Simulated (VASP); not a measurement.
# Ti2C (P-3m1) in VASP: density of states with PBE

Aim: the density of states of Ti2C with PBE.

Program: VASP 6.6.1. These are calculated values, not measurements. Logs are shortened: lines on timing, memory, paths and dates and some standing lists are left out, and cuts for length are marked.

## (1) Starting point

Symmetry: P-3m1, No. 164, trigonal system. Conventional cell: a = 3.064 Å, b = 3.064 Å, c = 4.926 Å, α = 90.00°, β = 90.00°, γ = 120.00°. Ti (site symmetry 3m) has 3 C at 2.12 Å as nearest neighbours. Around C (site symmetry -3m) lie 6 Ti at 2.12 Å.

The cell was built by a generator and needn't be a form met in nature.

## (2) Density of states, PBE

POSCAR

```
Ti2C                                    
1.0
    3.0644232825      0.0000000000     -0.0000000000
   -1.5322116363      2.6538684060      0.0000000000
   -0.0000000000      0.0000000000      4.9264023118
  Ti              C             
     2     1
Direct
     0.6666666699999979    0.3333333300000021    0.7644239314445345
     0.3333333300000021    0.6666666699999979    0.2355760685554655
     1.0000000000000000    1.0000000000000000    0.0000000000000000
```

INCAR.step1

```
SYSTEM = Ti2C
PREC     = Accurate       ! precision mode
ENCUT    = 520            ! plane-wave cutoff, eV
EDIFF    = 1E-6           ! SCF threshold, eV
ISMEAR   = 0              ! smearing method
SIGMA    = 0.1            ! smearing width, eV
LREAL    = .FALSE.        ! projectors in reciprocal space
LASPH    = .TRUE.         ! aspherical terms in the spheres
NELM     = 100            ! most SCF steps
ALGO     = Normal         ! electronic algorithm
ISIF     = 2              ! what is computed and relaxed
LWAVE    = .FALSE.        ! write WAVECAR
LCHARG   = .TRUE.         ! write CHGCAR
LMAXMIX  = 4              ! l up to which the mixer works
GGA      = PE             ! functional
NBANDS   = 21             ! bands
KPAR     = 4
```

KPOINTS.step1

```
regular mesh
0
G
  12 12 8
  0 0 0
```

INCAR.step2

```
SYSTEM = Ti2C
PREC     = Accurate       ! precision mode
ENCUT    = 520            ! plane-wave cutoff, eV
EDIFF    = 1E-6           ! SCF threshold, eV
ISMEAR   = -5             ! smearing method
SIGMA    = 0.1            ! smearing width, eV
LREAL    = .FALSE.        ! projectors in reciprocal space
LASPH    = .TRUE.         ! aspherical terms in the spheres
NELM     = 100            ! most SCF steps
ALGO     = Normal         ! electronic algorithm
ISIF     = 2              ! what is computed and relaxed
LWAVE    = .FALSE.        ! write WAVECAR
LCHARG   = .FALSE.        ! write CHGCAR
LMAXMIX  = 4              ! l up to which the mixer works
GGA      = PE             ! functional
LORBIT   = 11             ! projections on sites
NBANDS   = 21             ! bands
KPAR     = 4            
NEDOS    = 2001           ! points of the DOS
ICHARG   = 11             ! starting density
```

KPOINTS.step2

```
regular mesh
0
G
  18 18 12
  0 0 0
```

Potentials or basis: VASP PAW PBE potentials, release 64 (Ti_sv, C).

Run with:

```
$ cat potpaw_PBE.64/Ti_sv/POTCAR potpaw_PBE.64/C/POTCAR > POTCAR
$ cp INCAR.step1 INCAR
$ cp KPOINTS.step1 KPOINTS
$ mpirun -np 4 vasp_std > vasp.out
$ cp INCAR.step2 INCAR
$ cp KPOINTS.step2 KPOINTS
$ mpirun -np 4 vasp_std > vasp.out
```

OUTCAR:

```text
SYSTEM = Ti2C
   PREC = Accurate
   ENCUT = 520
   EDIFF = 1E-6
   ISMEAR = -5
   LREAL = .FALSE.
   LASPH = .TRUE.
   NELM = 100
   ISIF = 2
   GGA = PE
   LORBIT = 11
   ICHARG = 11

 ion  position               nearest neighbor table
   1  0.667  0.333  0.764-   3 2.12   3 2.12   3 2.12   2 2.92   2 2.92   2 2.92
   2  0.333  0.667  0.236-   3 2.12   3 2.12   3 2.12   1 2.92   1 2.92   1 2.92
   3  0.000  0.000  0.000-   1 2.12   2 2.12   2 2.12   1 2.12   1 2.12   2 2.12

  LATTYP: Found a hexagonal cell.
 ALAT       =     3.0644232825
 C/A-ratio  =     1.6076115659

  Lattice vectors:

 A1 = (   3.0644232825,   0.0000000000,   0.0000000000)
 A2 = (  -1.5322116363,   2.6538684060,   0.0000000000)
 A3 = (   0.0000000000,   0.0000000000,   4.9264023118)

Analysis of symmetry for initial positions (statically):
=====================================================================
 Subroutine PRICEL returns:
 Original cell was already a primitive cell.

 Routine SETGRP: Setting up the symmetry group for a
 hexagonal supercell.

 Subroutine GETGRP returns: Found 12 space group operations
 (whereof 12 operations were pure point group operations)
 out of a pool of 24 trial point group operations.

The static configuration has the point symmetry D_3d.

Analysis of symmetry for dynamics (positions and initial velocities):
=====================================================================
 Subroutine PRICEL returns:
 Original cell was already a primitive cell.

 Routine SETGRP: Setting up the symmetry group for a
 hexagonal supercell.

 Subroutine GETGRP returns: Found 12 space group operations
 (whereof 12 operations were pure point group operations)
 out of a pool of 24 trial point group operations.

The dynamic configuration has the point symmetry D_3d.

 Subroutine INISYM returns: Found 12 space group operations
 (whereof 12 operations are pure point group operations),
 and found     1 'primitive' translations

----------------------------------------------------------------------------------------

                                     Primitive cell

  volume of cell :      40.0643

  direct lattice vectors                    reciprocal lattice vectors
     3.064423282  0.000000000  0.000000000     0.326325676  0.188404217  0.000000000
    -1.532211636  2.653868406  0.000000000     0.000000000  0.376808435  0.000000000
     0.000000000  0.000000000  4.926402312     0.000000000  0.000000000  0.202987888

  length of vectors
     3.064423282  3.064423276  4.926402312     0.376808434  0.376808435  0.202987888

  position of ions in fractional coordinates (direct lattice)
     0.666666670  0.333333330  0.764423931
     0.333333330  0.666666670  0.235576069
     0.000000000  0.000000000  0.000000000

  ion indices of the primitive-cell ions
   primitive index   ion index
                 1           1
                 2           2
                 3           3

----------------------------------------------------------------------------------------

 KPOINTS: regular mesh

Automatic generation of k-mesh.
 Grid dimensions read from file:
 generate k-points for:   18   18   12

 Generating k-lattice:

  Cartesian coordinates                     Fractional coordinates (reciprocal lattice)
     0.018129204  0.010466901  0.000000000     0.055555556  0.000000000  0.000000000
     0.000000000  0.020933802  0.000000000     0.000000000  0.055555556  0.000000000
     0.000000000  0.000000000  0.016915657     0.000000000  0.000000000  0.083333333

  Length of vectors
     0.020933802  0.020933802  0.016915657

  Shift w.r.t. Gamma in fractional coordinates (k-lattice)
     0.000000000  0.000000000  0.000000000

 TETIRR: Found   5714 inequivalent tetrahedra from    23328

 Subroutine IBZKPT returns following result:
 ===========================================

 Found    394 irreducible k-points:

 Following reciprocal coordinates:
            Coordinates               Weight
  0.000000  0.000000  0.000000      1.000000
  0.055556 -0.000000  0.000000      6.000000
  0.111111 -0.000000  0.000000      6.000000
  0.166667 -0.000000  0.000000      6.000000
  0.222222  0.000000  0.000000      6.000000
  0.277778 -0.000000  0.000000      6.000000
[... 16 lines left out ...]
  0.333333  0.111111  0.000000     12.000000
  0.388889  0.111111  0.000000     12.000000
 [... further k-points ...]
   k-points           NKPTS =    394   k-points in BZ     NKDIM =    394   number of bands    NBANDS=     21
   number of dos      NEDOS =   2001   number of ions     NIONS =      3
   total plane-waves  NPLWV =  23040
   dimension x,y,z NGX =    24 NGY =   24 NGZ =   40
   dimension x,y,z NGXF=    48 NGYF=   48 NGZF=   80
   ions per type =               2   1
   NGX,Y,Z   is equivalent  to a cutoff of  13.02, 13.02, 13.50 a.u.
   NGXF,Y,Z  is equivalent  to a cutoff of  26.04, 26.04, 27.00 a.u.
 SYSTEM =  Ti2C
   PREC   = accura    normal or accurate (medium, high low for compatibility)
   ISTART =      0    job   : 0-new  1-cont  2-samecut
   ICHARG =     11    charge: 1-file 2-atom 10-const
   ISPIN  =      1    spin polarized calculation?
   LNONCOLLINEAR =      F non collinear calculations
   LSORBIT =      F    spin-orbit coupling
   LASPH  =      T    aspherical Exc in radial PAW
   ENCUT  =  520.0 eV  38.22 Ry    6.18 a.u.   5.70  5.70  9.16*2*pi/ulx,y,z
   NELM   =    100;   NELMIN=  2; NELMDL=  0     # of ELM steps
   EDIFF  = 0.1E-05   stopping-criterion for ELM
   LREAL  =      F    real-space projection
[... 7 lines left out ...]
   TEBEG  =    0.0;   TEEND  =   0.0 temperature during run
   PSTRESS=    0.0 pullay stress
   NELECT =      28.0000    total number of electrons
   NUPDOWN=      -1.0000    fix difference up-down
   EMIN   =  10.00;   EMAX   =-10.00  energy-range for DOS
   EFERMI =   0.00;   METHOD = LEGACY
   ISMEAR =    -5;   SIGMA  =   0.10  broadening in eV -4-tet -1-fermi 0-gaus
   EFERMI_NEDOS =   21; number of points for ismear=-14 and -15
   IALGO  =     38    algorithm
   IMIX   =      4    mixing-type and parameters
     AMIX     =   0.40;   BMIX     =  1.00
     AMIX_MAG =   1.60;   BMIX_MAG =  1.00
  volume/ion in A,a.u.               =      13.35        90.12
  Fermi-wavevector in a.u.,A,eV,Ry     =   1.452808  2.745409 28.717144  2.110651
  Thomas-Fermi vector in A             =   2.570147
   LORBIT       =     11    0 simple, 1 ext, 2 COOP (PROOUT), +10 PAW based schemes
   GGA     = PE    functional components
   LHFCALC =     F    Hartree Fock is set to
   AEXX    =    0.0000 exact exchange contribution
   IVDW    =     0    specifies the selected vdW correction
   LEPSILON=     F    determine dielectric tensor
   LRPA    =     F    only Hartree local field effects (RPA)
 non-spin polarized calculation
 Fermi weights with tetrahedron method with Bloechl corrections
  energy-cutoff  :      520.00
  volume of cell :       40.06
 maximum number of plane-waves:      1094
 NGX is ok and might be reduce to    24

 number of electron      27.9999993 magnetization

 Free energy of the ion-electron system (eV)
  ---------------------------------------------------
  ext. energy  EPLUGINS =         0.00000000
  ---------------------------------------------------
  free energy    TOTEN  =       -26.70891127 eV

  energy without entropy =      -26.70891127  energy(sigma->0) =      -26.70891127

 E-fermi :   8.1410     XC(G=0): -11.7646

 val. band max:        8.1981137264   @ k =   0.2222   0.2222   0.5000
 cond. band min:       8.1292573555   @ k =  -0.1667   0.4444   0.0833
 fundamental gap:     -0.0688563708
 Fermi energy:         8.1410008804

 k-point     1 :       0.0000    0.0000    0.0000
  band No.  band energies     occupation
      1     -48.5622      2.00000
      2     -48.4750      2.00000
      3     -25.1313      2.00000
      4     -24.6186      2.00000
      5     -24.5943      2.00000
      6     -24.5943      2.00000
[... 13 lines left out ...]
     20      10.6115      0.00000
     21      11.9094      0.00000

 k-point     2 :       0.0556   -0.0000    0.0000
  band No.  band energies     occupation
      1     -48.5602      2.00000
      2     -48.4742      2.00000
      3     -25.1266      2.00000
      4     -24.6233      2.00000
      5     -24.6024      2.00000
      6     -24.5984      2.00000
[... 13 lines left out ...]
     20      10.6816      0.00000
     21      12.0161      0.00000

 k-point     3 :       0.1111   -0.0000    0.0000
  band No.  band energies     occupation
      1     -48.5545      2.00000
      2     -48.4720      2.00000
      3     -25.1128      2.00000
      4     -24.6470      2.00000
      5     -24.6159      2.00000
      6     -24.6098      2.00000
[... 13 lines left out ...]
     20      10.8675      0.00000
     21      12.2575      0.00000

 k-point     4 :       0.1667   -0.0000    0.0000
  band No.  band energies     occupation
      1     -48.5457      2.00000
      2     -48.4688      2.00000
      3     -25.0911      2.00000
      4     -24.6939      2.00000
      5     -24.6273      2.00000
      6     -24.6264      2.00000
[... 13 lines left out ...]
     20      11.1389      0.00000
     21      12.5177      0.00000

 k-point     5 :       0.2222    0.0000    0.0000
  band No.  band energies     occupation
      1     -48.5344      2.00000
      2     -48.4651      2.00000
      3     -25.0634      2.00000
      4     -24.7533      2.00000
      5     -24.6642      2.00000
      6     -24.6457      2.00000
[... 13 lines left out ...]
     20      11.4497      0.00000
     21      12.7509      0.00000
[... 382 lines left out ...]
     20      12.1813      0.00000
     21      12.8986      0.00000

 k-point    22 :       0.2778    0.1111    0.0000
  band No.  band energies     occupation
      1     -48.5060      2.00000
      2     -48.4587      2.00000
      3     -24.9944      2.00000
      4     -24.8669      2.00000
      5     -24.7836      2.00000
      6     -24.6910      2.00000
[... 13 lines left out ...]
     20      12.3160      0.00000
     21      12.8307      0.00000

 k-point    23 :       0.3333    0.1111    0.0000
  band No.  band energies     occupation
      1     -48.4952      2.00000
      2     -48.4580      2.00000
      3     -24.9735      2.00000
      4     -24.9086      2.00000
      5     -24.8010      2.00000
      6     -24.7191      2.00000
[... 13 lines left out ...]
     20      12.3193      0.00000
     21      12.4819      0.00000

 k-point    24 :       0.3889    0.1111    0.0000
  band No.  band energies     occupation
      1     -48.4873      2.00000
      2     -48.4584      2.00000
      3     -24.9679      2.00000
      4     -24.9291      2.00000
      5     -24.8050      2.00000
      6     -24.7416      2.00000
[... 13 lines left out ...]
     20      12.0263      0.00000
     21      12.3964      0.00000

 [... further k-points ...]
[... 5 lines left out ...]
  --------------------------------------------------------------------------------------
  -------------------------------------------------------------------------------------
  Total        0.0040631      0.0040631      0.0211794      0.0000000     -0.0000000     -0.0000000
  in kB        0.1624840      0.1624840      0.8469658      0.0000000     -0.0000000     -0.0000000
  external PRESSURE =       0.3906446 kB  Pullay stress =       0.0000000 kB

 VOLUME and BASIS-vectors are now :
 -----------------------------------------------------------------------------
  energy-cutoff  :      520.00
  volume of cell :       40.06
      direct lattice vectors                 reciprocal lattice vectors
     3.064423282  0.000000000  0.000000000     0.326325676  0.188404217  0.000000000
    -1.532211636  2.653868406  0.000000000     0.000000000  0.376808435  0.000000000
     0.000000000  0.000000000  4.926402312     0.000000000  0.000000000  0.202987888

 POSITION                                       TOTAL-FORCE (eV/Angst)
 -----------------------------------------------------------------------------------
      1.53221      0.88462      3.76586        -0.000000     -0.000000      0.000476
     -0.00000      1.76925      1.16054         0.000000      0.000000     -0.000476
      0.00000      0.00000      0.00000        -0.000000      0.000000      0.000000
 -----------------------------------------------------------------------------------
    total drift:                                0.000000      0.000000      0.000000

  FREE ENERGIE OF THE ION-ELECTRON SYSTEM (eV)
  ---------------------------------------------------
  free  energy   TOTEN  =       -26.7089112708 eV

  energy  without entropy=      -26.7089112708  energy(sigma->0) =      -26.70891127

 total charge

# of ion       s       p       d       tot
------------------------------------------
    1        2.208   6.195   1.903  10.306
    2        2.208   6.195   1.903  10.306
    3        0.896   1.546   0.000   2.441
--------------------------------------------------
tot          5.311  13.937   3.806  23.053
```

Wall time 57 s (4 MPI ranks of Intel Xeon Platinum 8488C (Sapphire Rapids), shared host); peak memory 0.38 GiB.

Results:

| Item | Value |
| --- | --- |
| Valence electrons inside the program's atomic spheres | Ti 10.31; C 2.44 |

States per cell in windows of 0.5 eV (zero at the Fermi level; states under -8 eV left out):
```
from (eV)  total  Ti1_d  Ti2_d  C3_p  Ti1_p  Ti2_p  Ti1_s
     -8.0   0.00   0.00   0.00  0.00   0.00   0.00   0.00
     -7.5   0.00   0.00   0.00  0.00   0.00   0.00   0.00
     -7.0   0.00   0.00   0.00  0.00   0.00   0.00   0.00
     -6.5   0.00   0.00   0.00  0.00   0.00   0.00   0.00
     -6.0   0.00   0.00   0.00  0.00   0.00   0.00   0.00
     -5.5   0.06   0.00   0.00  0.01   0.00   0.00   0.01
     -5.0   0.59   0.05   0.05  0.11   0.01   0.01   0.04
     -4.5   1.18   0.12   0.12  0.24   0.03   0.03   0.06
     -4.0   0.40   0.05   0.05  0.09   0.01   0.01   0.01
     -3.5   1.13   0.15   0.15  0.27   0.03   0.03   0.02
     -3.0   1.61   0.26   0.26  0.42   0.05   0.05   0.01
     -2.5   1.05   0.21   0.21  0.29   0.01   0.01   0.00
     -2.0   0.10   0.01   0.01  0.01   0.00   0.00   0.00
     -1.5   1.15   0.24   0.24  0.05   0.04   0.04   0.01
     -1.0   1.70   0.43   0.43  0.04   0.05   0.05   0.01
     -0.5   1.08   0.32   0.32  0.03   0.02   0.02   0.00
      0.0   1.62   0.50   0.50  0.03   0.03   0.03   0.01
      0.5   0.59   0.23   0.23  0.01   0.00   0.00   0.00
      1.0   0.96   0.39   0.39  0.01   0.00   0.00   0.00
      1.5   1.17   0.48   0.48  0.02   0.00   0.00   0.00
      2.0   1.94   0.82   0.82  0.03   0.01   0.01   0.00
      2.5   2.83   1.25   1.25  0.05   0.01   0.01   0.00
      3.0   1.98   0.85   0.85  0.05   0.01   0.01   0.01
      3.5   0.97   0.38   0.38  0.07   0.01   0.01   0.01
      4.0   0.66   0.23   0.23  0.07   0.01   0.01   0.01
      4.5   0.99   0.33   0.33  0.13   0.02   0.02   0.01
      5.0   0.33   0.10   0.10  0.06   0.01   0.01   0.00
      5.5   0.00   0.00   0.00  0.00   0.00   0.00   0.00
      6.0   0.00   0.00   0.00  0.00   0.00   0.00   0.00
      6.5   0.00   0.00   0.00  0.00   0.00   0.00   0.00
      7.0   0.00   0.00   0.00  0.00   0.00   0.00   0.00
      7.5   0.00   0.00   0.00  0.00   0.00   0.00   0.00
```

Caveat: tetrahedron occupations give inexact forces and stress in metals.
